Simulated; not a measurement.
# LuAu (CsCl type): equation of state

Aim: the bulk modulus of LuAu (CsCl type) from energies at several volumes around the relaxed one.

Program: an electronic-structure code. Level of theory: DFT r²SCAN, scalar-relativistic, plane waves, PAW. These are calculated values, not measurements.

1 further run of the same task is left out (it didn't finish).

## Step 1: Starting point

Symmetry: Pm-3m, No. 221, cubic system. Conventional cell: a = 3.505 Å, b = 3.505 Å, c = 3.505 Å, α = 90.00°, β = 90.00°, γ = 90.00°. Lu (site symmetry m-3m) has 8 Au at 3.04 Å as nearest neighbours. Au (site symmetry m-3m) has 8 Lu at 3.04 Å as nearest neighbours.

Coordinates:

```xyz
2
Lattice="3.5053 0.0000 0.0000 0.0000 3.5053 0.0000 0.0000 0.0000 3.5053" Properties=species:S:1:pos:R:3 pbc="T T T"
Lu    0.0000    0.0000    0.0000
Au    1.7527    1.7527    1.7527
```

This cell comes from an earlier session at r²SCAN: 21.536 Å³/atom at 0.00 GPa, on a 10×10×10 mesh.

Volume factors to run: 0.980, 1.020, 0.960, 1.040, 1.070.

## Step 2: Volume × 0.980

The input, input.yaml:

```yaml
crystal:
  lattice:
    - [3.4818061396, 0.0, 0.0]
    - [0.0, 3.4818061396, 0.0]
    - [0.0, 0.0, 3.4818061396]
  atoms:
    - { symbol: Lu, position: [0.0, 0.0, 0.0] }
    - { symbol: Au, position: [0.5, 0.5, 0.5] }
basis:
  ecutwfc: 500
  ecutrho_ratio: 4
kpoints:
  mp_grid: { grid: [10, 10, 10] }
hamiltonian:
  xc: r2scan
scf:
  occupations: { method: gaussian, width: 0.05 }
output:
  forces: true
  stress: true
  eigenvalues: true
```

Run with:

```console
dft run input.yaml --threads 2 --pin off --max-ram 2662MiB --backend cpu --events-out ev --progress --plain --runs-dir out
```

Output, shortened:

```text
Warning: RAYON_NUM_THREADS=2 ignored (pool sized by the plan → 2); use --threads N
[...]
Pseudopotentials: kind: paw
Pseudopotential: Lu, paw, valence charge 25, recommended cutoff 500 eV (meta_gga), Lu.paw
Pseudopotential: Au, paw, valence charge 19, recommended cutoff 500 eV (meta_gga), Au.paw
Functional definition: r2SCAN
[...]
Crystal: 2 atoms, lattice volume = 42.210 Å³
Basis set: ecut = 500 eV, 1045 PW (Γ), exchange–correlation on 108×108×108 points (64 copies of the dense FFT grid, shifted against one another)
Bands: 27, of which v1, the nominal top of the filled ones, is band 22 counted from 1 (21 counted from 0)
Symmetry: 48 space group operations
Space group: Pm-3m (ITA 221), of the structure as read, at distance tolerance 3.5e-5 Å
k-points: 56 of 1000
[...]
SCF iter   1: F=—  HF=-27909.059450 eV  |F-HF|=—  |Δ(HF+E_count)|=         —  Δρ=1.05e-2  dr2=5.21e-2  dr2_τ=2.98e-2  ethr=1.77e-3  ⟨swp⟩=5.1  Hψ=6695  notcnv=0
[...]
SCF iter   7: F=-27909.057154 eV  HF=-27909.057154 eV  |F-HF|=7.33e-8  |Δ(HF+E_count)|=   5.09e-7  Δρ=1.75e-5  dr2=9.42e-8  dr2_τ=7.56e-9  ethr=2.27e-10  ⟨swp⟩=9.2  Hψ=9506  notcnv=0
[...]
SCF converged after 7 iterations
Free energy (F): -27909.057154 eV
[...]
E sigma→0 (E₀):  -27909.056459 eV
Entropy (-TS):   -0.001390 eV (-0.695 meV/atom)
Fermi energy:    18.309746 eV
[...]
--- Forces (eV/Å), atoms counted from 1 ---
  atom   1  Lu     0.00000000    -0.00000000     0.00000000
  atom   2  Au     0.00000000    -0.00000000     0.00000000
[...]
--- Stress (GPa, compression-positive) ---
        2.228356       0.000000       0.000000
        0.000000       2.228356       0.000000
        0.000000       0.000000       2.228356
  P = ⅓ Tr σ = 2.2284 GPa (22.284 kbar)
--- Band table (eV; the first three rows and the last of 56) ---
  k-point 0: bands = ["-90.1937", "-40.9950", "-40.9950", "-40.9950", "-39.9672", "-9.9011", "-9.9011", "-9.9011", "9.4806", "12.0597", "12.0597", "12.9052", "12.9052", "12.9052", "12.9164", "12.9164", "12.9164", "12.9409", "13.5116", "13.5116", "13.5116", "19.8627", "19.8627", "23.9483", [...]
[...]
```

Run time: 4.1 s. Hardware: 2 threads of Arm Neoverse V2, shared host; peak memory 0.45 GiB.

This gives: volume 21.105 Å³/atom, pressure 2.23 GPa, a metal on this mesh.

## Step 3: Scaling the volume by 1.020

Changes to input.yaml since step 2:

```diff
@@ -2,5 +2,5 @@
   lattice:
-    - [3.4818061396, 0.0, 0.0]
-    - [0.0, 3.4818061396, 0.0]
-    - [0.0, 0.0, 3.4818061396]
+    - [3.5285473699, 0.0, 0.0]
+    - [0.0, 3.5285473699, 0.0]
+    - [0.0, 0.0, 3.5285473699]
   atoms:
```

Run with:

```console
dft run input.yaml --threads 2 --pin off --max-ram 2662MiB --backend cpu --events-out ev --progress --plain --runs-dir out
```

Output, shortened:

```text
Warning: RAYON_NUM_THREADS=2 ignored (pool sized by the plan → 2); use --threads N
[...]
[... 4 set-up lines as earlier in the session ...]
[...]
Crystal: 2 atoms, lattice volume = 43.933 Å³
Basis set: ecut = 500 eV, 1141 PW (Γ), exchange–correlation on 108×108×108 points (64 copies of the dense FFT grid, shifted against one another)
Bands: 27, of which v1, the nominal top of the filled ones, is band 22 counted from 1 (21 counted from 0)
[... 2 set-up lines as earlier in the session ...]
k-points: 56 of 1000
[...]
SCF iter   1: F=—  HF=-27909.064642 eV  |F-HF|=—  |Δ(HF+E_count)|=         —  Δρ=1.04e-2  dr2=5.53e-2  dr2_τ=2.67e-2  ethr=1.77e-3  ⟨swp⟩=5.1  Hψ=6970  notcnv=0
[...]
SCF iter   8: F=-27909.057570 eV  HF=-27909.057570 eV  |F-HF|=1.12e-8  |Δ(HF+E_count)|=   1.32e-7  Δρ=6.74e-6  dr2=1.33e-8  dr2_τ=2.67e-9  ethr=2.27e-10  ⟨swp⟩=10.2  Hψ=8323  notcnv=0
[...]
SCF converged after 8 iterations
Free energy (F): -27909.057570 eV
[...]
E sigma→0 (E₀):  -27909.056971 eV
Entropy (-TS):   -0.001198 eV (-0.599 meV/atom)
Fermi energy:    17.470978 eV
[...]
--- Forces (eV/Å), atoms counted from 1 ---
  atom   1  Lu     0.00000000     0.00000000    -0.00000000
  atom   2  Au     0.00000000    -0.00000000    -0.00000000
[...]
--- Stress (GPa, compression-positive) ---
       -1.996819      -0.000000       0.000000
       -0.000000      -1.996819      -0.000000
        0.000000      -0.000000      -1.996819
  P = ⅓ Tr σ = -1.9968 GPa (-19.968 kbar)
--- Band table (eV; the first three rows and the last of 56) ---
[... band rows left out ...]
[...]
```

It took 4.6 s on 2 threads of Arm Neoverse V2, shared host; peak memory 0.45 GiB.

In short: volume 21.966 Å³/atom, pressure -2.00 GPa, no gap.

## Step 4: Scaling the volume by 0.960

Changes to input.yaml since step 3:

```diff
@@ -2,5 +2,5 @@
   lattice:
-    - [3.5285473699, 0.0, 0.0]
-    - [0.0, 3.5285473699, 0.0]
-    - [0.0, 0.0, 3.5285473699]
+    - [3.4579574039, 0.0, 0.0]
+    - [0.0, 3.4579574039, 0.0]
+    - [0.0, 0.0, 3.4579574039]
   atoms:
```

Run with:

```console
dft run input.yaml --threads 2 --pin off --max-ram 2662MiB --backend cpu --events-out ev --progress --plain --runs-dir out
```

Output, shortened:

```text
Warning: RAYON_NUM_THREADS=2 ignored (pool sized by the plan → 2); use --threads N
[...]
[... 4 set-up lines as earlier in the session ...]
[...]
Crystal: 2 atoms, lattice volume = 41.348 Å³
Basis set: ecut = 500 eV, 1021 PW (Γ), exchange–correlation on 108×108×108 points (64 copies of the dense FFT grid, shifted against one another)
Bands: 27, of which v1, the nominal top of the filled ones, is band 22 counted from 1 (21 counted from 0)
[... 2 set-up lines as earlier in the session ...]
k-points: 56 of 1000
[...]
SCF iter   1: F=—  HF=-27909.037905 eV  |F-HF|=—  |Δ(HF+E_count)|=         —  Δρ=1.06e-2  dr2=5.09e-2  dr2_τ=3.16e-2  ethr=1.77e-3  ⟨swp⟩=5.1  Hψ=7208  notcnv=0
[...]
SCF iter   8: F=-27909.038607 eV  HF=-27909.038607 eV  |F-HF|=2.40e-8  |Δ(HF+E_count)|=   3.01e-7  Δρ=1.08e-5  dr2=3.05e-8  dr2_τ=1.69e-9  ethr=2.27e-10  ⟨swp⟩=10.6  Hψ=8880  notcnv=0
[...]
SCF converged after 8 iterations
Free energy (F): -27909.038607 eV
[...]
E sigma→0 (E₀):  -27909.037972 eV
Entropy (-TS):   -0.001271 eV (-0.635 meV/atom)
Fermi energy:    18.757505 eV
[...]
--- Forces (eV/Å), atoms counted from 1 ---
  atom   1  Lu     0.00000000     0.00000000     0.00000000
  atom   2  Au    -0.00000000     0.00000000     0.00000000
[...]
--- Stress (GPa, compression-positive) ---
        4.717156       0.000000       0.000000
       -0.000000       4.717156       0.000000
        0.000000      -0.000000       4.717156
  P = ⅓ Tr σ = 4.7172 GPa (47.172 kbar)
--- Band table (eV; the first three rows and the last of 56) ---
[... band rows left out ...]
[...]
```

Wall time 4.5 s (2 threads of Arm Neoverse V2, shared host); peak memory 0.45 GiB.

Result: volume 20.674 Å³/atom, pressure 4.72 GPa, metallic.

## Step 5: At 1.040 of the relaxed volume

Changes to input.yaml since step 4:

```diff
@@ -2,5 +2,5 @@
   lattice:
-    - [3.4579574039, 0.0, 0.0]
-    - [0.0, 3.4579574039, 0.0]
-    - [0.0, 0.0, 3.4579574039]
+    - [3.5514606572, 0.0, 0.0]
+    - [0.0, 3.5514606572, 0.0]
+    - [0.0, 0.0, 3.5514606572]
   atoms:
@@ -21 +21,5 @@
   eigenvalues: true
+  write_density: true
+  write_potential: true
+  elf: true
+  volumetric_format: npy
```

Run with:

```console
dft run input.yaml --threads 2 --pin off --max-ram 2662MiB --backend cpu --events-out ev --progress --plain --runs-dir out
```

Output:

```text
Warning: RAYON_NUM_THREADS=2 ignored (pool sized by the plan → 2); use --threads N
Engine: dft, aarch64-unknown-linux-gnu
[... 4 set-up lines as earlier in the session ...]
  parameter k0 = 0.174
  parameter k1 = 0.065
  parameter a1 = 4.9479
  exchange = r2scan_x(k0 = k0, k1 = k1, a1 = a1)
  correlation = r2scan_c
Crystal: 2 atoms, lattice volume = 44.794 Å³
Basis set: ecut = 500 eV, 1141 PW (Γ), exchange–correlation on 108×108×108 points (64 copies of the dense FFT grid, shifted against one another)
Bands: 27, of which v1, the nominal top of the filled ones, is band 22 counted from 1 (21 counted from 0)
[... 1 set-up line as earlier in the session ...]
Space group: Pm-3m (ITA 221), of the structure as read, at distance tolerance 3.6e-5 Å
k-points: 56 of 1000
Non-local potential: Lu, projectors of the file, l = 0: 3, l = 1: 2, l = 2: 2, l = 3: 3
Non-local potential: Au, projectors of the file, l = 0: 3, l = 1: 2, l = 2: 2, l = 3: 1
PAW form: soft (Blöchl's): semilocal exchange-correlation on the pseudo side does not see the compensation charge
PAW frozen core: Lu, regenerated for the run's functional (the file was generated under x = pbe(κ = 0.804, μ = 0.2195149727645171), c = pbe(β = 0.06672455060314922))
PAW frozen core: Au, regenerated for the run's functional (the file was generated under x = pbe(κ = 0.804, μ = 0.2195149727645171), c = pbe(β = 0.06672455060314922))
PAW one-centre angular grid: Lu, 974 points (default); XC on 160 Gauss nodes
PAW one-centre angular grid: Au, 590 points (default); XC on 160 Gauss nodes
Initial density: superposition of atomic densities (neutral atoms: chi_scale 0, normalization atom), corrected by the library's trained network
Initial wavefunctions: pseudopotential atomic-orbital guess
Functional: x = r2scan, c = r2scan; τ floored in thin density (d = 2e-4 eV/Å³)
SCF iter   1: F=—  HF=-27909.051713 eV  |F-HF|=—  |Δ(HF+E_count)|=         —  Δρ=1.04e-2  dr2=5.67e-2  dr2_τ=2.55e-2  ethr=1.77e-3  ⟨swp⟩=5.1  Hψ=7122  notcnv=0
preconditioner: auto → Resta (q_TF=auto, 2.720 Å⁻¹)  ε∞=7.4  [insulator: Δε(μ)=0.073 eV  Ē_g=12.749 eV  σ=0.050 eV  W_gap=0.69  n_scr=18 (ndim 8)  ℏωp=32.4 eV  f_vac=0.000  D(μ)=0.84/eV (n_scr^D=6)  ε∞_Penn≈7.4]
SCF iter   2: F=—  HF=-27909.047301 eV  |F-HF|=—  |Δ(HF+E_count)|=   4.41e-3  Δρ=5.63e-3  dr2=1.52e-2  dr2_τ=3.32e-3  ethr=1.29e-4  ⟨swp⟩=3.9  Hψ=4467  notcnv=0  defer=42
SCF iter   3: F=—  HF=-27909.041883 eV  |F-HF|=—  |Δ(HF+E_count)|=   5.42e-3  Δρ=3.16e-3  dr2=5.23e-3  dr2_τ=4.29e-4  ethr=3.45e-5  ⟨swp⟩=2.7  Hψ=2831  notcnv=0  defer=42
SCF iter   4: F=—  HF=-27909.041837 eV  |F-HF|=—  |Δ(HF+E_count)|=   4.61e-5  Δρ=1.35e-3  dr2=1.14e-3  dr2_τ=6.32e-5  ethr=1.19e-5  ⟨swp⟩=2.2  Hψ=2716  notcnv=0  defer=42
SCF iter   5: F=—  HF=-27909.041913 eV  |F-HF|=—  |Δ(HF+E_count)|=   7.64e-5  Δρ=3.35e-4  dr2=6.40e-5  dr2_τ=4.14e-6  ethr=2.59e-6  ⟨swp⟩=2.0  Hψ=2487  notcnv=0  defer=42
SCF iter   6: F=—  HF=-27909.041927 eV  |F-HF|=—  |Δ(HF+E_count)|=   1.36e-5  Δρ=1.13e-4  dr2=3.82e-6  dr2_τ=8.51e-7  ethr=1.45e-7  ⟨swp⟩=2.1  Hψ=2702  notcnv=0  defer=42
SCF iter   7: F=—  HF=-27909.041927 eV  |F-HF|=—  |Δ(HF+E_count)|=   3.80e-7  Δρ=3.37e-5  dr2=3.55e-7  dr2_τ=1.67e-8  ethr=8.68e-9  ⟨swp⟩=2.0  Hψ=2460  notcnv=0  defer=42
SCF iter   8: F=-27909.041927 eV  HF=-27909.041927 eV  |F-HF|=1.44e-8  |Δ(HF+E_count)|=   1.38e-7  Δρ=6.91e-6  dr2=1.38e-8  dr2_τ=2.44e-9  ethr=2.27e-10  ⟨swp⟩=15.0  Hψ=14277  notcnv=0
SCF 1 converged in 8 iterations: F = -27909.041927 eV  dr2 = 1.38e-8
  Residual-converged pass: ⟨swp⟩=1.0  Hψ=1738  notcnv=0  max |occ|·‖R‖ = 7.0e-9 eV (tolerance 1.0e-8 eV)  dr2=1.38e-8  dr2_τ=2.44e-9  dr2_onsite=1.35e-8  max |Δocc| = 6.8e-11
SCF converged after 8 iterations
Free energy (F): -27909.041927 eV
Harris-Foulkes:  -27909.041927 eV  (|F-HF|=1.44e-8)
Internal energy: -27909.040866 eV  (E = F + TS)
E sigma→0 (E₀):  -27909.041396 eV
Entropy (-TS):   -0.001062 eV (-0.531 meV/atom)
Fermi energy:    17.078081 eV
--- Per-component energies (eV) ---
  E_band       = -248.222473
  E_kinetic    = 1021.553102
  E_local      = -8283.622208  (includes V_loc(G=0)·N_el)
  E_nonlocal   = 641.925395
  E_hartree    = 3472.316678
  E_xc         = -433.284269
  E_vxc        = -600.940849  (∫ρ·V_xc dr)
  E_paw        = -17112.484108  (= ΣΔE_a)
  E_vpaw       = -9.485200  (= ΣTr[D̂ρ^β])
  E_aug_tail   = 0.000762  (compensation charges beyond the density's cutoff)
  E_vtau       = 37.705706  (kinetic-family band-sum trace: ∫τ·v_τ [+ j·A + Jᵃ·Aᵃ] dr)
  E_ewald      = -7215.947417
  E_core_change = 0.501199  (= ΣΔE_core)
  E_smearing   = -0.001062  (= −TS)
  E_closure    = 0.000000  (closes the sum)
  Σ components = -27909.041927   (vs F -27909.041927, Δ=0.00e0)
--- Forces (eV/Å), atoms counted from 1 ---
  atom   1  Lu    -0.00000000     0.00000000     0.00000000
  atom   2  Au     0.00000000     0.00000000     0.00000000
  max |Σ_I F_I| component: 1.35e-28 eV/Å
--- Stress (GPa, compression-positive) ---
       -3.787256       0.000000       0.000000
        0.000000      -3.787256       0.000000
        0.000000       0.000000      -3.787256
  P = ⅓ Tr σ = -3.7873 GPa (-37.873 kbar)
--- Band table (eV; the first three rows and the last of 56) ---
  k-point 0: bands = ["-91.2605", "-42.0596", "-42.0596", "-42.0596", "-41.3711", "-11.2980", "-11.2980", "-11.2980", "8.5897", "11.1654", "11.1654", "11.5146", "11.5146", "11.5146", "11.5234", "11.5234", "11.5234", "11.5451", "12.4562", "12.4562", "12.4562", "18.5671", "18.5671", "22.4093", "22.4093", "22.4093", "22.9554"]
  k-point 1: bands = ["-91.2605", "-42.0610", "-42.0596", "-42.0596", "-41.3700", "-11.3186", "-11.2967", "-11.2967", "8.7608", "11.1683", "11.2448", "11.5099", "11.5099", "11.5215", "11.5220", "11.5220", "11.5319", "11.5504", "12.4435", "12.4435", "12.4856", "18.4829", "18.4940", "21.4109", "21.4109", "22.2624", "22.3553"]
  k-point 2: bands = ["-91.2605", "-42.0644", "-42.0594", "-42.0594", "-41.3670", "-11.3720", "-11.2932", "-11.2932", "9.2538", "11.1737", "11.4439", "11.4864", "11.4864", "11.5005", "11.5285", "11.5285", "11.5390", "11.6497", "12.4125", "12.4125", "12.5601", "17.9264", "18.2588", "20.3927", "20.3927", "21.5561", "22.2150"]
  k-point 55: bands = ["-91.2601", "-42.0673", "-42.0673", "-42.0673", "-41.3508", "-11.4568", "-11.4568", "-11.4568", "11.4672", "11.5143", "11.5143", "11.5143", "11.5459", "11.5459", "11.5459", "11.6829", "11.6829", "11.6829", "13.2132", "13.2132", "15.4792", "15.4792", "15.4792", "17.4060", "23.4809", "23.4809", "24.1665"]
```

Run time: 6 s. Hardware: 2 threads of Arm Neoverse V2, shared host; peak memory 0.46 GiB.

This gives: volume 22.397 Å³/atom, pressure -3.79 GPa, no gap.

Density in a lattice plane of the grid's cell (edges 3.55 and 3.55 Å, at 0.000 of the third edge), which holds Lu.

Ten even steps from '0' (0.08 e/Å³) to '9' (47.38 e/Å³):
```
864210000000000000001246
442100000000000000000124
211000000000000000000011
000000000000000000000000
000000000000000000000000
000000000000000000000000
000000000000000000000000
000000000000000000000000
000000000000000000000000
000000000000000000000000
000000000000000000000000
000000000000000000000000
000000000000000000000000
000000000000000000000000
000000000000000000000000
000000000000000000000000
211000000000000000000011
442100000000000000000124
864210000000000000001246
985310000000000000001358
```
Columns run along the first of these edges and rows up along the second, over one cell in 24 and 20 even steps from the bottom left corner. Atoms in the plane (fractional): Lu at (0.00, 0.00).

ELF in the same plane.

Ten even steps from ' ' (0.05) to '@' (0.86):
```
@@@@@@@@@@##++::                  ::++##@@@@@@@@
@@@@@@@@@@**==..        ..        ..==**@@@@@@@@
@@@@@@%%##++::        ......        ::++##%%@@@@
%%%%##**==::..      ..::::::..      ..::==**##%%
++++==--::..      ..::::--::::..      ..::--==++
......        ....::::------::::....        ....
            ....::::::------::::::....          
          ..::::::::::::::::::::::::::..        
      ....::::----::::::::::::::----::::....    
    ....::::------::::::::::::::------::::....  
      ....::::----::::::::::::::----::::....    
          ..::::::::::::::::::::::::::..        
            ....::::::------::::::....          
......        ....::::------::::....        ....
++++==--::..      ..::::--::::..      ..::--==++
%%%%##**==::..      ..::::::..      ..::==**##%%
@@@@@@%%##++::        ......        ::++##%%@@@@
@@@@@@@@@@**==..        ..        ..==**@@@@@@@@
@@@@@@@@@@##++::                  ::++##@@@@@@@@
%%@@@@@@@@%%++::                  ::++%%@@@@@@@@
```
Columns run along the first of these edges and rows up along the second, over one cell in 24 and 20 even steps from the bottom left corner. Atoms in the plane (fractional): Lu at (0.00, 0.00).

Both are smooth fields of the valence electrons: close to the nuclei they are not physical.

ELF in the plane through atom 1 (Lu) and two of its nearest Au neighbours, 7.2 Å on a side, that atom in the middle and its first bond to the right.

Values, 10 rows by 13 columns:
```
0.30 0.11 0.67 0.72 0.16 0.23 0.31 0.46 0.49 0.35 0.36 0.07 0.55
0.28 0.39 0.86 0.85 0.57 0.20 0.36 0.60 0.72 0.47 0.35 0.19 0.86
0.28 0.10 0.37 0.42 0.06 0.25 0.36 0.37 0.40 0.30 0.31 0.11 0.28
0.29 0.34 0.35 0.29 0.12 0.06 0.10 0.13 0.28 0.28 0.29 0.33 0.35
0.53 0.62 0.47 0.35 0.10 0.74 0.87 0.74 0.10 0.35 0.47 0.61 0.52
0.52 0.61 0.47 0.35 0.10 0.74 0.87 0.74 0.10 0.35 0.47 0.62 0.53
0.35 0.33 0.29 0.28 0.28 0.13 0.10 0.06 0.12 0.29 0.35 0.34 0.29
0.28 0.11 0.31 0.30 0.40 0.37 0.36 0.25 0.06 0.42 0.37 0.10 0.28
0.86 0.19 0.35 0.47 0.72 0.60 0.36 0.20 0.57 0.85 0.86 0.39 0.28
0.55 0.07 0.36 0.35 0.49 0.46 0.31 0.23 0.16 0.72 0.67 0.11 0.30
```
Atoms in the plane (Å from the middle): Au (-1.0, -2.9), Au (-3.1, 0.0), Lu (2.1, -2.9), Au (3.1, 0.0), Lu (0.0, 0.0), Au (1.0, 2.9), Lu (-2.1, 2.9).

## Step 6: At 1.070 of the relaxed volume

The input, input.yaml:

```yaml
crystal:
  lattice:
    - [3.5852861278, 0.0, 0.0]
    - [0.0, 3.5852861278, 0.0]
    - [0.0, 0.0, 3.5852861278]
  atoms:
    - { symbol: Lu, position: [0.0, 0.0, 0.0] }
    - { symbol: Au, position: [0.5, 0.5, 0.5] }
basis:
  ecutwfc: 500
  ecutrho_ratio: 4
kpoints:
  mp_grid: { grid: [10, 10, 10] }
hamiltonian:
  xc: r2scan
scf:
  occupations: { method: gaussian, width: 0.05 }
output:
  forces: true
  stress: true
  eigenvalues: true
```

Run with:

```console
dft run input.yaml --threads 2 --pin off --max-ram 2662MiB --backend cpu --events-out ev --progress --plain --runs-dir out
```

Output, shortened:

```text
Warning: RAYON_NUM_THREADS=2 ignored (pool sized by the plan → 2); use --threads N
[...]
[... 4 set-up lines as earlier in the session ...]
[...]
Crystal: 2 atoms, lattice volume = 46.086 Å³
Basis set: ecut = 500 eV, 1189 PW (Γ), exchange–correlation on 108×108×108 points (64 copies of the dense FFT grid, shifted against one another)
Bands: 27, of which v1, the nominal top of the filled ones, is band 22 counted from 1 (21 counted from 0)
[... 2 set-up lines as earlier in the session ...]
k-points: 56 of 1000
[...]
SCF iter   1: F=—  HF=-27909.013943 eV  |F-HF|=—  |Δ(HF+E_count)|=         —  Δρ=1.03e-2  dr2=5.87e-2  dr2_τ=2.38e-2  ethr=1.77e-3  ⟨swp⟩=5.1  Hψ=7386  notcnv=0
[...]
SCF iter   8: F=-27909.001691 eV  HF=-27909.001691 eV  |F-HF|=1.31e-8  |Δ(HF+E_count)|=   2.48e-7  Δρ=7.18e-6  dr2=1.73e-8  dr2_τ=3.69e-9  ethr=2.27e-10  ⟨swp⟩=11.0  Hψ=8780  notcnv=0
[...]
SCF converged after 8 iterations
Free energy (F): -27909.001691 eV
[...]
E sigma→0 (E₀):  -27909.001171 eV
Entropy (-TS):   -0.001040 eV (-0.520 meV/atom)
Fermi energy:    16.517870 eV
[...]
--- Forces (eV/Å), atoms counted from 1 ---
  atom   1  Lu    -0.00000000     0.00000000    -0.00000000
  atom   2  Au     0.00000000    -0.00000000     0.00000000
[...]
--- Stress (GPa, compression-positive) ---
       -6.125143      -0.000000       0.000000
        0.000000      -6.125143       0.000000
        0.000000       0.000000      -6.125143
  P = ⅓ Tr σ = -6.1251 GPa (-61.251 kbar)
--- Band table (eV; the first three rows and the last of 56) ---
[... band rows left out ...]
[...]
```

Wall time 5 s (2 threads of Arm Neoverse V2, shared host); peak memory 0.45 GiB.

Read off: volume 23.043 Å³/atom, pressure -6.13 GPa, no gap.

## Step 7: Energy and pressure against volume

Energies have the smearing extrapolated to zero and count from the lowest point.

```csv
volume (Å³/atom),energy (meV/atom),pressure (GPa),gap (eV)
20.674,12.19,4.72,metal
21.105,2.95,2.23,metal
21.536,0.00,0.00,metal
21.966,2.69,-2.00,metal
22.397,10.48,-3.79,metal
23.043,30.59,-6.13,metal
```

volume (Å³/atom), energy (meV/atom) and a bar:
```
    20.67       12.2 ############
    21.10        2.9 ###
    21.54        0.0 
    21.97        2.7 ###
    22.40       10.5 ##########
    23.04       30.6 ##############################
```

## Step 8: What came out

| quantity | value |
| --- | --- |
| V0 | 21.538 Å³/atom |
| B0 | 105 GPa |
| B0′ | 4.3 |
| scatter of the fit | 0.002 meV/atom |

**Reading.** A third-order Birch–Murnaghan fit puts the minimum at 21.54 Å³/atom with a bulk modulus of 105 GPa. One per cent of compression takes about 1.0 GPa. These are values at 0 K without zero-point motion. Spin–orbit coupling is left out, though the cell holds Au; in elements this heavy it can shift levels and gaps by tenths of an eV.
